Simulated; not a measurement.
Competing defect configurations in rocksalt LiF, charge 0

Calculated with an electronic-structure code (density functional theory, PAW, plane waves); no spin–orbit coupling unless a column names it. Supercell F31Li31, charge 0, a = 8.015 Å, b = 8.015 Å, c = 8.015 Å, α = 90.00°, β = 90.00°, γ = 90.00°, the single k point (¼, ¼, ¼) without its symmetry partners. All starts hold the same atoms, so total energies compare directly. Each was relaxed with PBEsol in a fixed cell; other functionals are single points on PBEsol atoms.

Starts (places in fractions of the cell):
- start 1: a Li vacancy and a F vacancy, 2.00 Å apart on the ideal sites at (0.500, 0.500, 0.500; 0.250, 0.500, 0.500)
- start 2: a Li vacancy and a F vacancy, 3.47 Å apart on the ideal sites at (0.500, 0.500, 0.500; 0.250, 0.250, 0.250)
- start 3: a Li vacancy and a F vacancy, 4.48 Å apart on the ideal sites at (0.500, 0.500, 0.500; 0.250, 0.000, 0.500)
- start 4: a Li vacancy and a F vacancy, 6.01 Å apart on the ideal sites at (0.500, 0.500, 0.500; 0.250, 0.000, 0.000)

Question: Which start is likely to end lowest, and by about how much?

Answer: PBEsol: start 1, by 0.23 eV over the next; r²SCAN: start 1, by 0.24 eV over the next.

| start | PBEsol energy above the lowest (eV) | r²SCAN energy above the lowest (eV) | moment (μB; PBEsol, r²SCAN) | nearest atoms at the end (Å) |
| --- | --- | --- | --- | --- |
| start 1 | 0.00 | 0.00 | 0 (no spin) | F 2.04, F 2.10, F 2.10, F 2.10 |
| start 2 | 0.41 | 0.43 | 0 (no spin) | F 2.09, F 2.10, F 2.10, F 2.12 |
| start 3 | 0.23 | 0.24 | 0 (no spin) | F 2.10, F 2.11, F 2.11, F 2.12 |
| start 4 | 0.40 | 0.42 | 0 (no spin) | F 2.11, F 2.12, F 2.12, F 2.13 |

The functionals agree on the lowest. By r²SCAN the Boltzmann weight of the second against the lowest is about 0.06 at 1000 K, before site counts and vibrations. By r²SCAN, against the pair started farthest apart (start 4), the nearest (start 1) lies 0.42 eV lower; the far pair isn't yet free of its partner and images.

Nearest atoms count from the first placed atom, else from the first vacant site. Each end is a point of small forces, not tested as a minimum, and a lower structure may exist that no start reached.

Wall-clock times with 62 atoms in the input: r2SCAN single point (4 runs), 3.1 to 17 s each on 7 to 8 threads, plus one NVIDIA GB300 GPU for 2 of the runs; PBEsol relaxation (4 runs), 3.4 to 16 s each on 7 to 8 threads, plus one NVIDIA GB300 GPU for 2 of the runs. They ran on 7 to 8 threads of Arm Neoverse V2, plus one NVIDIA GB300 GPU for 4 of the runs. Launch command of the longest: `dft run in.yaml --threads 7 --pin off --max-ram 13300MiB --runs-dir r --events-out ev --progress --plain`. The times give a sense of scale, and aren't a controlled comparison. The hosts were shared, so the times are rough. The program was a development build.
